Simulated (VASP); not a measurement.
# GaSbH2 in VASP: density of states with PBE+D3(BJ)

Aim: the density of states of GaSbH2 with PBE+D3(BJ).

Everything below comes from runs of VASP 6.6.1. Logs are shortened: lines on timing, memory, paths and dates and some standing lists are left out, and cuts for length are marked.

## Step 1: Starting point

The cell holds a slab with vacuum, 4 atoms: a = 4.370 Å, b = 4.370 Å, c = 32.000 Å, α = 90.00°, β = 90.00°, γ = 120.00°.

The cell was built by a generator and needn't be a form met in nature.

## Step 2: Density of states, PBE+D3(BJ)

POSCAR

```
GaSbH2
1.0
    4.3702629184      0.0000000000      0.0000000000
   -2.1851314592      3.7847587085      0.0000000000
    0.0000000000      0.0000000000     32.0000000000
Ga Sb H
1 1 2
Direct
    0.3333333333      0.6666666667      0.5127250611
    0.6666666667      0.3333333333      0.4868942448
    0.3333333333      0.6666666667      0.5616060360
    0.6666666667      0.3333333333      0.4334621580
```

INCAR.step1

```
  PREC = Accurate
  ENCUT = 520
  EDIFF = 1E-7
  ISMEAR = 0
  SIGMA = 0.02
  LREAL = F
  LASPH = T
  NELM = 100
  ALGO = Normal
  ISIF = 2
  LWAVE = F
  LCHARG = T
  LDIPOL = T
  IDIPOL = 3
  DIPOL = 0.5 0.5 0.499
  GGA = PE
  IVDW = 12
  NBANDS = 18
```

KPOINTS.step1

```
regular mesh
0
Gamma
  9 9 1
```

INCAR.step2

```
  PREC = Accurate
  ENCUT = 520
  EDIFF = 1E-7
  ISMEAR = -5
  SIGMA = 0.02
  LREAL = F
  LASPH = T
  NELM = 100
  ALGO = Normal
  ISIF = 2
  LWAVE = F
  LCHARG = F
  LDIPOL = T
  IDIPOL = 3
  DIPOL = 0.5 0.5 0.499
  GGA = PE
  IVDW = 12
  LORBIT = 11
  NBANDS = 18
  NEDOS = 2001
  ICHARG = 11
```

KPOINTS.step2

```
regular mesh
0
Gamma
  14 14 1
```

Potentials or basis: VASP PAW PBE potentials, release 64 (Ga_d, Sb, H).

Command:

```bash
> cat potpaw_PBE.64/Ga_d/POTCAR potpaw_PBE.64/Sb/POTCAR potpaw_PBE.64/H/POTCAR > POTCAR
> cp INCAR.step1 INCAR
> cp KPOINTS.step1 KPOINTS
> mpirun -np 1 vasp_std > vasp.out
> cp INCAR.step2 INCAR
> cp KPOINTS.step2 KPOINTS
> mpirun -np 1 vasp_std > vasp.out
```

OUTCAR:

```text
PREC = Accurate
   ENCUT = 520
   EDIFF = 1E-7
   ISMEAR = -5
   LREAL = F
   LASPH = T
   NELM = 100
   ISIF = 2
   GGA = PE
   IVDW = 12
   LORBIT = 11
   ICHARG = 11
 IVDW          = 12

 ion  position               nearest neighbor table
   1  0.333  0.667  0.513-   3 1.56   2 2.66   2 2.66   2 2.66
   2  0.667  0.333  0.487-   4 1.71   1 2.66   1 2.66   1 2.66
   3  0.333  0.667  0.562-   1 1.56
   4  0.667  0.333  0.433-   2 1.71

  LATTYP: Found a hexagonal cell.
 ALAT       =     4.3702629184
 C/A-ratio  =     7.3222139257

  Lattice vectors:

 A1 = (   4.3702629184,   0.0000000000,   0.0000000000)
 A2 = (  -2.1851314592,   3.7847587085,   0.0000000000)
 A3 = (   0.0000000000,   0.0000000000,  32.0000000000)

Analysis of symmetry for initial positions (statically):
=====================================================================
 Subroutine PRICEL returns:
 Original cell was already a primitive cell.

 Routine SETGRP: Setting up the symmetry group for a
 hexagonal supercell.

 Subroutine GETGRP returns: Found  6 space group operations
 (whereof  6 operations were pure point group operations)
 out of a pool of 24 trial point group operations.

The static configuration has the point symmetry C_3v.

Analysis of symmetry for dynamics (positions and initial velocities):
=====================================================================
 Subroutine PRICEL returns:
 Original cell was already a primitive cell.

 Routine SETGRP: Setting up the symmetry group for a
 hexagonal supercell.

 Subroutine GETGRP returns: Found  6 space group operations
 (whereof  6 operations were pure point group operations)
 out of a pool of 24 trial point group operations.

The dynamic configuration has the point symmetry C_3v.

 Subroutine INISYM returns: Found  6 space group operations
 (whereof  6 operations are pure point group operations),
 and found     1 'primitive' translations

----------------------------------------------------------------------------------------

                                     Primitive cell

  volume of cell :     529.2925
[... 103 lines left out ...]
   TEBEG  =    0.0;   TEEND  =   0.0 temperature during run
   PSTRESS=    0.0 pullay stress
   NELECT =      20.0000    total number of electrons
   NUPDOWN=      -1.0000    fix difference up-down
   EMIN   =  10.00;   EMAX   =-10.00  energy-range for DOS
   EFERMI =   0.00;   METHOD = LEGACY
   ISMEAR =    -5;   SIGMA  =   0.02  broadening in eV -4-tet -1-fermi 0-gaus
   EFERMI_NEDOS =   21; number of points for ismear=-14 and -15
   IALGO  =     38    algorithm
   IMIX   =      4    mixing-type and parameters
     AMIX     =   0.40;   BMIX     =  1.00
     AMIX_MAG =   1.60;   BMIX_MAG =  1.00
  volume/ion in A,a.u.               =     132.32       892.96
  Fermi-wavevector in a.u.,A,eV,Ry     =   0.549355  1.038130  4.106112  0.301791
  Thomas-Fermi vector in A             =   1.580449
   LORBIT       =     11    0 simple, 1 ext, 2 COOP (PROOUT), +10 PAW based schemes
   GGA     = PE    functional components
   LHFCALC =     F    Hartree Fock is set to
   AEXX    =    0.0000 exact exchange contribution
   IVDW    =    12    specifies the selected vdW correction
   LEPSILON=     F    determine dielectric tensor
   LRPA    =     F    only Hartree local field effects (RPA)
 non-spin polarized calculation
 Fermi weights with tetrahedron method with Bloechl corrections
  energy-cutoff  :      520.00
  volume of cell :      529.29
 maximum number of plane-waves:     14294
 NGX is ok and might be reduce to    36

 number of electron      19.9999996 magnetization

 dipolmoment           0.000000      0.000000      0.078359 electrons x Angstroem

 Free energy of the ion-electron system (eV)
  ---------------------------------------------------
  ext. energy  EPLUGINS =         0.00000000
  ---------------------------------------------------
  free energy    TOTEN  =       -13.34613466 eV

  energy without entropy =      -13.34613466  energy(sigma->0) =      -13.34613466

 E-fermi :  -4.0020     XC(G=0):  -1.5514

 val. band max:       -4.0068216954   @ k =   0.0000   0.0000   0.0000
 cond. band min:      -2.7499292528   @ k =   0.0000   0.0000   0.0000
 fundamental gap:      1.2568924426
 Fermi energy:        -4.0020093351

 k-point     1 :       0.0000    0.0000    0.0000
  band No.  band energies     occupation
      1     -18.2271      2.00000
      2     -18.2271      2.00000
      3     -18.2130      2.00000
      4     -18.1063      2.00000
      5     -18.1063      2.00000
      6     -14.3043      2.00000
[... 481 lines left out ...]
      5     -18.1129      2.00000
      6     -12.9526      2.00000
[... 10 lines left out ...]
     17       3.3615      0.00000
     18       3.6107      0.00000

------------------------ aborting loop because EDIFF is reached ----------------------------------------

 vacuum level on the upper side and lower side of the slab       (xc-potential included)         0.414        -0.429

 Edisp (eV)   -0.36828

 E8    (eV) :    -0.1682

  FORCE on cell =-STRESS in cart. coord.  units (eV):
  Direction    XX          YY          ZZ          XY          YZ          ZX
  --------------------------------------------------------------------------------------
  -------------------------------------------------------------------------------------
  Total      -0.04593    -0.04593     0.04748    -0.00000     0.00000    -0.00000
  in kB      -0.13904    -0.13904     0.14374    -0.00000     0.00000    -0.00000
  external pressure =       -0.04 kB  Pullay stress =        0.00 kB

 VOLUME and BASIS-vectors are now :
 -----------------------------------------------------------------------------
  energy-cutoff  :      520.00
  volume of cell :      529.29
      direct lattice vectors                 reciprocal lattice vectors
     4.370262918  0.000000000  0.000000000     0.228819185  0.132108818  0.000000000
    -2.185131459  3.784758709  0.000000000     0.000000000  0.264217636  0.000000000
     0.000000000  0.000000000 32.000000000     0.000000000  0.000000000  0.031250000

 POSITION                                       TOTAL-FORCE (eV/Angst)
 -----------------------------------------------------------------------------------
     -0.00000      2.52317     16.40720         0.000000     -0.000000      0.030041
      2.18513      1.26159     15.58062        -0.000000      0.000000      0.096347
     -0.00000      2.52317     17.97139        -0.000000      0.000000     -0.027269
      2.18513      1.26159     13.87079        -0.000000      0.000000     -0.099120
 -----------------------------------------------------------------------------------
    total drift:                                0.007445     -0.004299     -0.000906

  FREE ENERGIE OF THE ION-ELECTRON SYSTEM (eV)
  ---------------------------------------------------
  free  energy   TOTEN  =       -13.7144131027 eV

  energy  without entropy=      -13.7144131027  energy(sigma->0) =      -13.71441310

 vacuum level on the upper side and lower side of the slab         1.499         0.641

 total charge

# of ion       s       p       d       tot
------------------------------------------
    1        0.887   0.847   9.969  11.704
    2        1.110   1.365   0.035   2.511
    3        0.529   0.010   0.000   0.538
    4        0.516   0.011   0.000   0.527
--------------------------------------------------
tot          3.042   2.233  10.005  15.280
```

OSZICAR.step1:

```text
N       E                     dE             d eps       ncg     rms          rms(c)
DAV:   1     0.782855728786E+02    0.78286E+02   -0.71525E+03   528   0.743E+02
DAV:   2    -0.644417889796E+01   -0.84730E+02   -0.83213E+02   512   0.154E+02
DAV:   3    -0.137767830867E+02   -0.73326E+01   -0.72974E+01   570   0.485E+01
[... 17 lines left out ...]
DAV:  21    -0.133459110453E+02   -0.17121E-05   -0.33896E-08   422   0.788E-04    0.135E-04
DAV:  22    -0.133459116570E+02   -0.61173E-06   -0.81830E-09   392   0.305E-04    0.746E-05
DAV:  23    -0.133459120173E+02   -0.36028E-06   -0.51725E-09   384   0.277E-04    0.377E-05
DAV:  24    -0.133459121332E+02   -0.11593E-06   -0.59172E-10   410   0.183E-04    0.443E-05
DAV:  25    -0.133459122147E+02   -0.81456E-07    0.42727E-12   382   0.120E-04
   1 F= -.13714191E+02 E0= -.13714191E+02  d E =-.141883E-20
```

It took 14 min on 1 thread of AMD EPYC 7R43 (Zen 3), shared host; peak memory 0.71 GiB.

Results:

```yaml
Valence_electrons_inside_the_program's_atomic_spheres: Ga 11.70; Sb 2.51; H 0.54, 0.53
Dispersion_energy_per_atom: -0.092 eV
```

States per cell in windows of 1 eV (zero at the valence-band top; states under -8 eV left out):
```
from (eV)  total  Sb2_p  Ga1_p  Ga1_s  H4_s  H3_s  Sb2_s
     -8.0   0.00   0.00   0.00   0.00  0.00  0.00   0.00
     -7.0   0.87   0.07   0.01   0.36  0.01  0.06   0.02
     -6.0   1.21   0.11   0.02   0.36  0.09  0.09   0.05
     -5.0   0.00   0.00   0.00   0.00  0.00  0.00   0.00
     -4.0   1.54   0.33   0.09   0.02  0.25  0.00   0.05
     -3.0   1.95   0.28   0.27   0.02  0.09  0.23   0.04
     -2.0   1.95   0.40   0.34   0.01  0.01  0.14   0.01
     -1.0   0.65   0.20   0.10   0.00  0.00  0.00   0.00
      0.0   0.00   0.00   0.00   0.00  0.00  0.00   0.00
      1.0   0.06   0.01   0.01   0.01  0.00  0.00   0.01
      2.0   1.15   0.11   0.11   0.16  0.00  0.01   0.07
      3.0   2.77   0.23   0.14   0.11  0.14  0.04   0.15
      4.0   2.87   0.15   0.21   0.11  0.06  0.07   0.02
      5.0   4.19   0.16   0.32   0.03  0.03  0.03   0.03
      6.0   3.77   0.14   0.18   0.02  0.01  0.01   0.01
      7.0   1.55   0.03   0.06   0.01  0.01  0.00   0.00
```

Spin-orbit coupling is left out, which matters for the levels of Sb.
